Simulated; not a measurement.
Input, command and steps of a relaxation.

```yaml
crystal:
  lattice:
    - [0.0, 0.0, -7.4205153]
    - [4.580565, 7.93377128, 0.0]
    - [4.580565, -7.93377128, 0.0]
  atoms:
    - { symbol: Mg, position: [0.9994332575, 0.6666135594, 0.8349688216] }
    - { symbol: Mg, position: [0.5003842904, 0.3283580692, 0.6640683919] }
    - { symbol: Mg, position: [0.4974162319, 0.8324422479, 0.6671362668] }
    - { symbol: Mg, position: [0.5018106361, 0.8356102551, 0.1639258341] }
    - { symbol: Cd, position: [0.0010555027, 0.1677368372, 0.3340828834] }
    - { symbol: Cd, position: [0.0016610083, 0.1642368469, 0.8347032818] }
    - { symbol: Cd, position: [0.0007459404, 0.6633865184, 0.330562026] }
    - { symbol: Cd, position: [0.5024441242, 0.3334545082, 0.1653670223] }
    - { symbol: Te, position: [0.6196198848, 0.1649230248, 0.3303193133] }
    - { symbol: Te, position: [0.619765567, 0.1689450363, 0.8361239441] }
    - { symbol: Te, position: [0.6179395238, 0.6672588026, 0.3324465518] }
    - { symbol: Te, position: [0.6265566184, 0.6668761668, 0.83196277] }
    - { symbol: Te, position: [0.1205786921, 0.3348426309, 0.6667086833] }
    - { symbol: Te, position: [0.1216712829, 0.3286364912, 0.1619359853] }
    - { symbol: Te, position: [0.1205613921, 0.8324823786, 0.6683835626] }
    - { symbol: Te, position: [0.1187904545, 0.8305710782, 0.1661287022] }
  symmetry: { detect: false }
basis:
  ecutwfc: 420
kpoints:
  mp_grid: { grid: [2, 2, 2], shift: [0.5, 0.5, 0.5] }
hamiltonian:
  xc: pbe
scf:
  occupations: { method: gaussian, width: 0.1 }
  lower_state_search: "off"
output:
  forces: true
  stress: true
  eigenvalues: true
relax:
  adjacent_minimum: "off"
  f_tol: 0.04
  max_steps: 50
  cell: { stress_tol: 0.3 }
```

```bash
dft run input.yaml --threads 4 --pin off --max-ram 9216MiB --backend cpu --events-out ev --progress --plain --runs-dir out
```

The calculation used DFT PBE, scalar-relativistic, plane waves, PAW.

Of 4 frames 4 are shown, positions in Å and forces in eV/Å; the SCF threshold varies from step to step. Steps run on the plane waves of an earlier cell, with a Pulay correction in the pressure. The basis is chosen afresh for the last frame, the zero of the energies, and at times for earlier ones too; energy and pressure step there, also at an unchanged geometry.

```xyz
16
Lattice="0.0000 0.0000 -7.4205 4.5806 7.9338 0.0000 4.5806 -7.9338 0.0000" Properties=species:S:1:pos:R:3:forces:R:3 pbc="T T T" step=1 free_energy_over_end_meV_per_atom=15.08 pressure_GPa=1.94
Mg    6.8781   -1.3357   -7.4163   -0.0168    0.0332   -0.0083
Mg    4.5459   -2.6634   -3.7131    0.1520    0.1288    0.0363
Mg    6.8689    1.3115   -3.6911    0.0319    0.0353   -0.0507
Mg    4.5784    5.3290   -3.7237   -0.1401   -0.1174    0.1435
Cd    2.2986   -1.3198   -0.0078   -0.0838   -0.0372    0.1057
Cd    4.5757   -5.3193   -0.0123   -0.1284    0.2595    0.1942
Cd    4.5528    2.6406   -0.0055    0.0592   -0.1222    0.1566
Cd    2.2849    1.3336   -3.7284    0.1266   -0.0467    0.1533
Te    2.2685   -1.3122   -4.5979    0.1319   -0.2508    0.0059
Te    4.6038   -5.2932   -4.5990   -0.4734    0.1473   -0.0160
Te    4.5792    2.6563   -4.5854    0.2759    0.1448    0.0058
Te    6.8655   -1.3098   -4.6494   -0.1215   -0.0764    0.2089
Te    4.5877   -2.6329   -0.8948    0.1569   -0.0368   -0.2417
Te    2.2471    1.3226   -0.9029    0.2755   -0.0953   -0.1318
Te    6.8748    1.3019   -0.8946   -0.1777   -0.1855   -0.1938
Te    4.5654    5.2715   -0.8815   -0.0683    0.2194   -0.3679
16
Lattice="-0.0016 -0.0009 -7.7039 4.7135 8.0794 0.0020 4.7223 -8.0844 0.0000" Properties=species:S:1:pos:R:3:forces:R:3 pbc="T T T" step=2 free_energy_over_end_meV_per_atom=12.54 pressure_GPa=-1.23
Mg    7.0705   -1.3595   -7.6428   -0.0002    0.0017   -0.0258
Mg    4.7485   -2.6761   -3.8300   -0.1057   -0.0759   -0.0062
Mg    7.0559    1.3028   -3.8522    0.0211    0.0045    0.0558
Mg    4.6635    5.3936   -3.8549    0.0991    0.0264   -0.0563
Cd    2.3660   -1.3948    0.0341    0.0041    0.0348   -0.0197
Cd    4.6758   -5.3822    0.0230    0.0447   -0.0729   -0.0780
Cd    4.7472    2.7315    0.0376   -0.0122    0.0448   -0.0866
Cd    2.3567    1.3656   -3.8653   -0.0668   -0.0546   -0.0169
Te    2.3679   -1.4577   -4.7362   -0.1025    0.3030   -0.1959
Te    4.5962   -5.3458   -4.7503    0.3895   -0.1753   -0.1551
Te    4.8004    2.7240   -4.7550   -0.3101   -0.0850   -0.1548
Te    7.0476   -1.3737   -4.7677    0.1086    0.0296   -0.2459
Te    4.7843   -2.6621   -1.0142   -0.1515   -0.0892    0.2766
Te    2.3963    1.3444   -0.9359   -0.1944    0.0574    0.0468
Te    7.0322    1.2660   -1.0214    0.1341    0.1838    0.2567
Te    4.6502    5.4584   -1.0483    0.1422   -0.1332    0.4055
16
Lattice="0.0016 0.0002 -7.5997 4.6613 7.9785 -0.0012 4.6593 -7.9774 -0.0008" Properties=species:S:1:pos:R:3:forces:R:3 pbc="T T T" step=3 free_energy_over_end_meV_per_atom=0.23 pressure_GPa=0.02
Mg    6.9816   -1.3312   -7.5597    0.0043   -0.0012    0.0034
Mg    4.6659   -2.6586   -3.7883    0.0038    0.0011   -0.0157
Mg    6.9843    1.3117   -3.7918   -0.0060    0.0006   -0.0112
Mg    4.6407    5.3240   -3.7834   -0.0016   -0.0019   -0.0124
Cd    2.3323   -1.3432    0.0210   -0.0034    0.0351   -0.0017
Cd    4.6289   -5.3102    0.0089    0.0255   -0.0151    0.0156
Cd    4.6732    2.6830    0.0137   -0.0213   -0.0160    0.0133
Cd    2.3236    1.3231   -3.8105    0.0007    0.0003    0.0219
Te    2.3236   -1.3870   -4.7104    0.0006   -0.0208   -0.0054
Te    4.6201   -5.3156   -4.7175   -0.0067    0.0005   -0.0057
Te    4.6848    2.6667   -4.7123    0.0126   -0.0008   -0.0127
Te    6.9825   -1.3480   -4.7348   -0.0012    0.0052   -0.0104
Te    4.6879   -2.6300   -0.9645   -0.0046    0.0146    0.0077
Te    2.3261    1.3464   -0.9372   -0.0013   -0.0024    0.0208
Te    6.9782    1.2963   -0.9651   -0.0008    0.0000   -0.0001
Te    4.6250    5.3634   -0.9577   -0.0005    0.0009   -0.0073
16
Lattice="0.0016 0.0002 -7.5997 4.6613 7.9785 -0.0012 4.6593 -7.9774 -0.0008" Properties=species:S:1:pos:R:3:forces:R:3 pbc="T T T" step=4 free_energy_over_end_meV_per_atom=0.00 pressure_GPa=0.02
Mg    6.9816   -1.3312   -7.5597    0.0043   -0.0013    0.0034
Mg    4.6659   -2.6586   -3.7883    0.0038    0.0011   -0.0156
Mg    6.9843    1.3117   -3.7918   -0.0060    0.0006   -0.0112
Mg    4.6407    5.3240   -3.7834   -0.0016   -0.0019   -0.0125
Cd    2.3323   -1.3432    0.0210   -0.0034    0.0350   -0.0016
Cd    4.6289   -5.3102    0.0089    0.0255   -0.0152    0.0157
Cd    4.6732    2.6830    0.0137   -0.0214   -0.0160    0.0134
Cd    2.3236    1.3231   -3.8105    0.0007    0.0003    0.0219
Te    2.3236   -1.3870   -4.7104    0.0006   -0.0209   -0.0053
Te    4.6201   -5.3156   -4.7175   -0.0068    0.0005   -0.0057
Te    4.6848    2.6667   -4.7123    0.0126   -0.0008   -0.0127
Te    6.9825   -1.3480   -4.7348   -0.0012    0.0052   -0.0104
Te    4.6879   -2.6300   -0.9645   -0.0045    0.0146    0.0076
Te    2.3261    1.3464   -0.9372   -0.0013   -0.0024    0.0208
Te    6.9782    1.2963   -0.9651   -0.0008    0.0000   -0.0001
Te    4.6250    5.3634   -0.9577   -0.0005    0.0010   -0.0075
```

The run took 65 s on 4 threads of Arm Neoverse V2, with other jobs on the host, peak memory 1.8 GiB.

The k mesh is coarse.